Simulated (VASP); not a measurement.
MoWSe4:

```
CELL_PARAMETERS angstrom
3.32938 0.00000 0.00000
-1.66469 2.88333 0.00000
0.00000 0.00000 13.57200
ATOMIC_POSITIONS crystal
W 0.66667 0.33333 0.75000
Mo 0.33333 0.66667 0.25000
Se 0.33333 0.66667 0.87222
Se 0.66667 0.33333 0.37222
Se 0.33333 0.66667 0.62778
Se 0.66667 0.33333 0.12778
```

The cell comes from a database or a generator and needn't be the stable form of this composition.

| Quantity | Value |
| --- | --- |
| Program | VASP 6.6.1 |
| Task | relaxation of cell and atoms |
| Functional | LDA |
| Potentials or basis | VASP PAW LDA potentials, release 64 (W_sv, Mo_sv, Se) |
| Cutoff | 300 eV |
| k mesh | 5 × 5 × 1 |
| Occupations | gaussian, width 0.02 eV |
| Spin | no spin polarisation |

At the start: pressure -5.5 GPa; volume 21.71 Å³/atom.

Q: Where does the relaxation end?

A: Over 34 steps the energy falls by 25.9 meV/atom and the volume is 19.71 Å³/atom (-9.2 %); space group P-6m2 (No. 187, to 0.05 Å).

The path:
| step | energy change (eV) | largest force (eV/Å) | pressure (GPa) | volume (Å³) |
| --- | --- | --- | --- | --- |
| 1 | 0.0000 | 0.3799 | -5.47 | 130.29 |
| 2 | 0.2078 | 1.8986 | 11.80 | 116.79 |
| 3 | -0.1002 | 0.4569 | -0.13 | 125.15 |
| 4 | -0.1251 | 0.0886 | -0.25 | 123.85 |
| 5 | -0.1251 | 0.0840 | -0.24 | 123.83 |
| 6 | -0.1281 | 0.1126 | 0.07 | 123.24 |
| 7 | -0.1326 | 0.2571 | 1.08 | 121.47 |
| 8 | -0.1333 | 0.2534 | 1.05 | 121.41 |
| 9 | -0.1354 | 0.2437 | 0.97 | 121.25 |
| 10 | -0.1393 | 0.2236 | 0.81 | 120.91 |
| 11 | -0.1457 | 0.1838 | 0.52 | 120.24 |
| 12 | -0.1527 | 0.1196 | -0.01 | 118.91 |
| 13 | -0.1531 | 0.1739 | -0.16 | 118.46 |
| 14 | -0.1531 | 0.1638 | -0.12 | 118.54 |
| 15 | -0.1542 | 0.1236 | -0.04 | 118.32 |
| 16 | -0.1550 | 0.0532 | 0.21 | 117.78 |
| 17 | -0.1551 | 0.0563 | 0.17 | 117.86 |
| 18 | -0.1553 | 0.0443 | 0.00 | 117.99 |
| 19 | -0.1553 | 0.0469 | -0.07 | 118.04 |
| 20 | -0.1554 | 0.0234 | -0.02 | 118.02 |
| 21 | -0.1554 | 0.0102 | 0.01 | 118.00 |
| 22 | -0.1554 | 0.0101 | 0.02 | 118.01 |
| 23 | -0.1554 | 0.0115 | 0.01 | 118.05 |
| 24 | -0.1555 | 0.0141 | 0.01 | 118.13 |
| 25 | -0.1555 | 0.0088 | 0.04 | 118.15 |
| 26 | -0.1555 | 0.0072 | 0.06 | 118.22 |
| 27 | -0.1555 | 0.0064 | 0.03 | 118.26 |
| 28 | -0.1555 | 0.0059 | 0.01 | 118.30 |
| 29 | -0.1555 | 0.0062 | -0.02 | 118.29 |
| 30 | -0.1555 | 0.0061 | 0.00 | 118.27 |
| 31 | -0.1555 | 0.0059 | 0.00 | 118.27 |
| 32 | -0.1555 | 0.0063 | 0.01 | 118.26 |
| 33 | -0.1555 | 0.0061 | 0.01 | 118.26 |
| 34 | -0.1555 | 0.0047 | 0.00 | 118.26 |

Final structure:
```
CELL_PARAMETERS angstrom
3.25080 0.00000 0.00000
-1.62540 2.81527 0.00000
0.00000 0.00000 12.92233
ATOMIC_POSITIONS crystal
W 0.66667 0.33333 0.75000
Mo 0.33333 0.66667 0.25000
Se 0.33333 0.66667 0.87932
Se 0.66667 0.33333 0.37846
Se 0.33333 0.66667 0.62068
Se 0.66667 0.33333 0.12154
```

Caveat: the k mesh is coarse (spacing up to 0.46 Å⁻¹), so the values aren't converged; the cutoff is under 1.25 times the usual one of these potentials, so pressure, stress and relaxed cells hold a basis-set (Pulay) error.

Timing: the LDA cell relaxation behind this (6 atoms in its input) took 70 s of wall time on 2 MPI ranks of AMD EPYC 9R45 (Zen 5). The command was `mpirun -np 2 vasp_std > vasp.out`. The host was shared with other jobs.
